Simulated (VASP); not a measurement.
The system is Lu2Se3.

```
Lu Se
1.0
     4.05058    0.00000    0.00000
    -2.02529    3.50791    0.00000
     0.00000    0.00000   10.60520
Lu Se
2 3
Direct
  0.66667 0.33333 0.17519
  0.33333 0.66667 0.82481
  0.66667 0.33333 0.69599
  0.33333 0.66667 0.30401
  0.00000 0.00000 0.00000
```

The cell was built by a generator and needn't be a form met in nature.

Base run:

* Program: VASP 6.6.1
* Functional: SCAN
* Potentials or basis: VASP PAW PBE potentials, release 64 (Lu, Se)
* Cutoff: 520 eV
* k mesh: 6 × 6 × 3
* Occupations: fermi-dirac, width 0.05 eV
* Spin: no spin polarisation

Its results: band gap on the k mesh 2.32 eV, indirect (least direct gap 3.01 eV); pressure -1.6 GPa; largest force 0.265 eV/Å.

Question: After a change of settings the same cell gave: band gap on the k mesh 1.78 eV, indirect (least direct gap 2.38 eV); pressure -3.9 GPa; largest force 0.433 eV/Å. Which change was it?
A. functional from SCAN to PBE
B. functional from SCAN to r2SCAN
C. functional from SCAN to LDA
D. functional from SCAN to BLYP

Answer: C.

SCAN gives the wider gap, since meta-GGAs in the generalised Kohn-Sham scheme recover part of the derivative discontinuity.

Caveats: the PAW data sets were made with another functional, which shifts forces and pressure a little; spin-orbit coupling is left out, which moves the levels of the heavy elements.

Time and hardware: 10 timed runs behind this (inputs of 5 atoms) took 8.9 to 33 min of wall time each (median 9.6 min), on one MPI rank of Intel Xeon Platinum 8488C (Sapphire Rapids). Among them: PBE band structure, 8.9 min; LDA band structure, 9.4 min; BLYP band structure, 9.5 min; r2SCAN band structure, 33 min; SCAN band structure, 33 min. Each time covers all that its run computed. The hosts were shared with other jobs.
